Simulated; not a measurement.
Steps from a short run of molecular dynamics on a 2×2×2 supercell (16 atoms) of CdS (rocksalt), relaxed with r2SCAN; forces from PBEsol in a plane-wave code, 2×2×2 mesh, Fermi-Dirac smearing of 0.190 eV, Langevin thermostat and barostat (NPT), set at 2200 K. Classical nuclei, no spin polarisation; a few dozen steps show the first response, not equilibrium. The structure comes from a prototype and may be hypothetical.

Q: At 24 fs the positions in Å are
```
cell (Å): 0.000 5.460 5.460; 5.460 0.000 5.460; 5.460 5.460 0.000
Cd   0.152  -0.048  -0.081
S    2.758   2.537   2.556
Cd   2.750   2.795   0.101
S    5.267   5.428   2.792
Cd   2.538  -0.103   2.661
S    5.556   2.796   5.245
Cd   5.438   2.718   2.841
S    8.283   5.853   5.283
Cd  -0.015   2.596   2.797
S    2.651   5.488   5.618
Cd   2.763   5.642   2.736
S    5.504   8.164   5.497
Cd   2.890   2.778   5.411
S    5.480   5.331   8.246
Cd   5.491   5.583   5.527
S    8.199   8.117   7.922
```
What are the forces, and how far does the free energy (smearing included) lie above that of step 0, with the atoms on their sites?

A: 67.6 meV an atom; forces in eV/Å:
```
cell (Å), as above: 0.000 5.460 5.460; 5.460 0.000 5.460; 5.460 5.460 0.000
Cd  -0.796   0.142   0.153
S   -0.309   0.635   0.596
Cd   0.151   0.145  -0.562
S    0.282   0.150  -0.127
Cd   0.397   0.092   0.723
S    0.499   0.299   1.091
Cd  -0.075  -0.250  -1.171
S   -0.072  -2.002  -0.083
Cd   0.173   0.446  -0.057
S    0.493  -0.384  -0.738
Cd  -0.745  -0.816  -0.110
S   -0.589   0.224   0.065
Cd  -0.194   1.151  -0.481
S    0.551  -0.225  -0.503
Cd   0.177  -0.395   0.078
S    0.057   0.789   1.127
```

Q: At 42 fs the positions in Å are
```
cell (Å): 0.000 5.476 5.476; 5.476 0.000 5.476; 5.476 5.476 0.000
Cd   0.246  -0.033  -0.127
S    2.792   2.370   2.430
Cd   2.752   2.893   0.130
S    5.172   5.548   2.876
Cd   2.499  -0.202   2.670
S    5.649   2.817   5.201
Cd   5.406   2.665   2.942
S    8.347   6.006   5.240
Cd  -0.031   2.542   2.828
S    2.696   5.459   5.708
Cd   2.804   5.732   2.712
S    5.535   8.205   5.458
Cd   3.006   2.842   5.384
S    5.596   5.305   8.347
Cd   5.547   5.672   5.570
S    8.171   8.174   7.913
```
What are the forces, and how far does the free energy (smearing included) lie above that of step 0, with the atoms on their sites?

A: 139.5 meV an atom; forces in eV/Å:
```
cell (Å), as above: 0.000 5.476 5.476; 5.476 0.000 5.476; 5.476 5.476 0.000
Cd  -0.908   0.051   0.526
S   -0.153   0.814   1.442
Cd   0.427   0.203  -1.217
S    1.063  -0.661  -0.218
Cd   0.294   0.163   1.007
S    0.569   0.496   2.345
Cd  -0.260  -0.253  -2.633
S   -0.192  -2.759  -0.017
Cd   0.277   0.997  -0.004
S    0.718  -0.530  -1.187
Cd  -1.509  -0.897  -0.084
S   -0.714   0.457   0.289
Cd  -0.394   1.744  -0.265
S    0.648  -0.291  -1.202
Cd   0.137  -0.422   0.149
S   -0.005   0.888   1.069
```

Q: At 54 fs the positions in Å are
```
cell (Å): 0.000 5.491 5.491; 5.491 0.000 5.491; 5.491 5.491 0.000
Cd   0.308   0.027  -0.147
S    2.869   2.240   2.410
Cd   2.748   2.960   0.111
S    5.183   5.614   2.879
Cd   2.492  -0.266   2.705
S    5.763   2.852   5.300
Cd   5.394   2.630   2.992
S    8.388   6.025   5.151
Cd  -0.043   2.532   2.842
S    2.810   5.386   5.694
Cd   2.802   5.748   2.684
S    5.492   8.243   5.431
Cd   3.087   2.887   5.379
S    5.708   5.307   8.338
Cd   5.588   5.695   5.595
S    8.143   8.263   8.039
```
What are the forces, and how far does the free energy (smearing included) lie above that of step 0, with the atoms on their sites?

A: 124.5 meV an atom; forces in eV/Å:
```
cell (Å), as above: 0.000 5.491 5.491; 5.491 0.000 5.491; 5.491 5.491 0.000
Cd  -0.666  -0.162   0.537
S   -0.067   1.109   0.950
Cd   0.950   0.117  -0.770
S    0.835  -1.096  -0.357
Cd   0.165   0.482   0.418
S   -0.035   0.316   1.532
Cd  -0.221  -0.211  -1.957
S   -0.101  -1.956   0.663
Cd   0.360   1.319   0.023
S    0.355  -0.398  -0.921
Cd  -1.215  -0.626  -0.070
S   -0.534   0.554   0.297
Cd  -0.567   0.957   0.033
S    0.645  -0.262  -1.015
Cd   0.078  -0.165   0.111
S    0.017   0.022   0.527
```

Q: At 60 fs the positions in Å are
```
cell (Å): 0.000 5.496 5.496; 5.496 0.000 5.496; 5.496 5.496 0.000
Cd   0.342   0.053  -0.151
S    2.917   2.180   2.430
Cd   2.748   2.987   0.074
S    5.209   5.639   2.863
Cd   2.482  -0.294   2.723
S    5.811   2.870   5.351
Cd   5.376   2.608   3.015
S    8.408   5.998   5.121
Cd  -0.044   2.518   2.847
S    2.887   5.346   5.663
Cd   2.803   5.764   2.668
S    5.451   8.267   5.432
Cd   3.121   2.919   5.365
S    5.759   5.297   8.311
Cd   5.599   5.703   5.602
S    8.119   8.307   8.142
```
What are the forces, and how far does the free energy (smearing included) lie above that of step 0, with the atoms on their sites?

A: 117.9 meV an atom; forces in eV/Å:
```
cell (Å), as above: 0.000 5.496 5.496; 5.496 0.000 5.496; 5.496 5.496 0.000
Cd  -0.566  -0.251   0.436
S   -0.170   1.280   0.393
Cd   1.251   0.026  -0.306
S    0.593  -1.302  -0.424
Cd   0.138   0.800   0.051
S   -0.444   0.137   1.217
Cd  -0.069  -0.192  -1.614
S   -0.042  -1.224   1.125
Cd   0.404   1.591   0.047
S    0.041  -0.115  -0.686
Cd  -0.936  -0.567  -0.095
S   -0.349   0.544   0.245
Cd  -0.619   0.072   0.021
S    0.607  -0.249  -0.749
Cd   0.120  -0.031   0.093
S    0.042  -0.521   0.248
```

Q: At 90 fs the positions in Å are
```
cell (Å): 0.000 5.527 5.527; 5.527 0.000 5.527; 5.527 5.527 0.000
Cd   0.323   0.145  -0.156
S    3.153   2.076   2.470
Cd   2.798   3.120  -0.038
S    5.660   5.535   2.677
Cd   2.465  -0.410   2.726
S    5.990   2.904   5.807
Cd   5.314   2.424   3.047
S    8.472   5.869   5.307
Cd  -0.001   2.596   2.844
S    3.200   5.261   5.538
Cd   2.773   5.806   2.537
S    5.299   8.401   5.427
Cd   3.212   2.996   5.282
S    5.904   5.252   8.187
Cd   5.740   5.763   5.588
S    8.010   8.316   8.586
```
What are the forces, and how far does the free energy (smearing included) lie above that of step 0, with the atoms on their sites?

A: 155.9 meV an atom; forces in eV/Å:
```
cell (Å), as above: 0.000 5.527 5.527; 5.527 0.000 5.527; 5.527 5.527 0.000
Cd  -0.042  -0.357   0.258
S   -1.926   0.513   0.070
Cd   1.353  -0.153   0.821
S   -2.097   0.239  -0.191
Cd   1.447   1.387  -0.541
S   -1.673  -0.688  -0.191
Cd   2.338   0.473   0.105
S    0.115   0.508   0.926
Cd   0.234   0.161   0.232
S   -0.797   1.228  -0.243
Cd   0.824  -0.307  -0.031
S    0.745   0.125  -0.350
Cd  -0.346  -2.129  -0.439
S   -0.006   0.138   0.639
Cd  -0.001   0.186  -0.171
S   -0.168  -1.323  -0.896
```

Q: At 114 fs the positions in Å are
```
cell (Å): 0.000 5.567 5.567; 5.567 0.000 5.567; 5.567 5.567 0.000
Cd   0.263   0.254  -0.232
S    3.053   2.178   2.554
Cd   2.875   3.209  -0.094
S    5.780   5.507   2.617
Cd   2.490  -0.419   2.739
S    5.938   2.802   5.939
Cd   5.313   2.275   3.106
S    8.614   5.917   5.483
Cd  -0.016   2.797   2.854
S    3.188   5.608   5.584
Cd   2.870   5.764   2.409
S    5.238   8.522   5.369
Cd   3.273   2.951   5.233
S    5.922   5.328   8.143
Cd   5.894   5.833   5.466
S    7.840   8.141   8.798
```
What are the forces, and how far does the free energy (smearing included) lie above that of step 0, with the atoms on their sites?

A: 183.9 meV an atom; forces in eV/Å:
```
cell (Å), as above: 0.000 5.567 5.567; 5.567 0.000 5.567; 5.567 5.567 0.000
Cd   0.452  -0.749   0.434
S   -0.955   0.640   0.506
Cd  -0.406  -0.301   1.213
S   -2.605   0.503   0.308
Cd   1.804   0.015  -0.645
S   -0.791  -0.083  -0.402
Cd   1.405   0.544  -0.399
S   -0.188   0.186  -0.132
Cd   0.162  -0.544   0.318
S   -0.331  -1.628  -0.317
Cd   0.484  -0.173   0.851
S    1.713   0.062  -0.261
Cd  -0.239   0.819  -0.114
S    0.101   0.173   0.345
Cd  -0.697   0.133  -0.137
S    0.090   0.403  -1.567
```

Timing: the PBEsol dynamics run behind this (16 atoms in its input) took 4 min of wall time on 4 threads of Arm Neoverse V1, with a peak memory of 1.4 GiB. Launch command: `dft run input.yaml --threads 4 --pin off --max-ram 3686MiB --backend cpu --events-out ev --progress --plain --runs-dir out`. The host was shared, and the program was a development build.
